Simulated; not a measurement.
Equilibrium properties in the bcc structure, computed with r²SCAN (all-electron LAPW, point nucleus), no spin polarisation, no spin–orbit coupling, Fermi–Dirac smearing of 0.1 eV, k-spacing 0.18 to 0.19 Å⁻¹:

```
crystal  a₀ (Å)  V₀ (Å³/atom)  B₀ (GPa)
      V   2.984         13.29       192
     Cr   2.829         11.32       277
     Mn   2.760         10.51       303
     Fe   2.730         10.17       296
     Nb   3.306         18.07       173
     Mo   3.151         15.64       274
```

**Question.** Give the same for K, Na, Li.

**Answer.** 
```csv
crystal,a₀ (Å),V₀ (Å³/atom),B₀ (GPa)
K,5.350,76.55,3.4
Na,4.225,37.71,7.5
Li,3.480,21.07,13.0
```

Model structures, not the usual forms at ambient conditions (metastable or hypothetical): Mn. The real material (Cr, Fe) is magnetic: without spin this is a model state, and volume, stiffness and gap can lie far from those of the magnetic ground state. The k-mesh is modest, so these values aren't fully converged in k. Spin polarisation is left out, and a magnetic state may lie lower for Mn.
